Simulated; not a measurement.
**Orderings of LaLu2N3 on the rock salt lattice**

Theory: DFT PBE, scalar-relativistic, plane waves, PAW. All cells share a 420 eV cutoff and Γ-centred k meshes spaced at most about 0.3 Å⁻¹ (about 0.25 or finer for metals, 2π included). No spin polarisation.

Temperature and zero-point effects are left out. Each row is a relaxed arrangement of La and Lu on shared sites of the rock salt type. The column n gives the unlike atoms among the 12 nearest shared sites, averaged over those sites; energies count from the lowest row.

| row | space group | source | atoms | n (of 12) | V (Å³/atom) | gap on mesh (eV) | ΔE (meV/atom) |
| --- | --- | --- | --- | --- | --- | --- | --- |
| 1 | P-3m1 (No. 164) | invented | 6 | 4.00 | 15.10 | 0 | 0.0 |
| 2 | I4/mmm (No. 139) | invented | 6 | 5.33 | 15.41 | 0 | 50.1 |
| 3 | C2/m (No. 12) | invented | 12 | 6.00 | 15.21 | 0.11 | ? |
| 4 | Immm (No. 71) | invented | 6 | 6.67 | 15.26 | 0 | 25.1 |
| 5 | C2/c (No. 15) | invented | 12 | 6.67 | 15.26 | 0.13 | 23.9 |

The cell of row 3:

```cif
data_structure
_symmetry_space_group_name_H-M 'C2/m'
_symmetry_Int_Tables_number 12
_cell_length_a 6.0631
_cell_length_b 10.5160
_cell_length_c 6.0710
_cell_angle_alpha 90.000
_cell_angle_beta 109.380
_cell_angle_gamma 90.000
_cell_volume 365.15
loop_
_atom_site_label
_atom_site_type_symbol
_atom_site_symmetry_multiplicity
_atom_site_Wyckoff_symbol
_atom_site_fract_x
_atom_site_fract_y
_atom_site_fract_z
_atom_site_occupancy
La1 La 4 g 0.50000 0.33262 0.00000 1
Lu1 Lu 2 c 0.00000 0.00000 0.50000 1
Lu2 Lu 4 h 0.50000 0.16214 0.50000 1
Lu3 Lu 2 b 0.50000 0.00000 0.00000 1
N1 N 8 j 0.74725 0.15904 0.26427 1
N2 N 4 i 0.73109 0.00000 0.73745 1
```

Question: Estimate the missing energy, and say where the row ranks.

Answer: 12.7 meV/atom, above row 1 and below row 5. The count n alone doesn't order these rows. Row 3: La has 6 N at 2.56 Å, 3 La at 3.49–3.52 Å and 9 Lu at 3.50–3.53 Å; around Lu on a site of symmetry 2/m lie 6 N at 2.40–2.51 Å, 8 Lu at 3.48–3.55 Å and 4 La at 3.51 Å; Lu on a site of symmetry 2 is surrounded by 4 N at 2.37–2.39 Å, 2 N at 2.54 Å, 8 Lu at 3.41–3.55 Å and 4 La at 3.51–3.53 Å; around N on a site of symmetry 1 lie 4 Lu at 2.39–2.54 Å and 2 La at 2.56 Å; 2 more sites not described.

The k mesh leaves some 4 meV/atom of noise in the energy of each metallic cell. Kohn–Sham gaps at this level usually fall short of measured ones. Only small cells were tried; in real samples the shared sites are often disordered. Some structure types and database cells were kept out of the candidates from the start, so a known form may be missing.
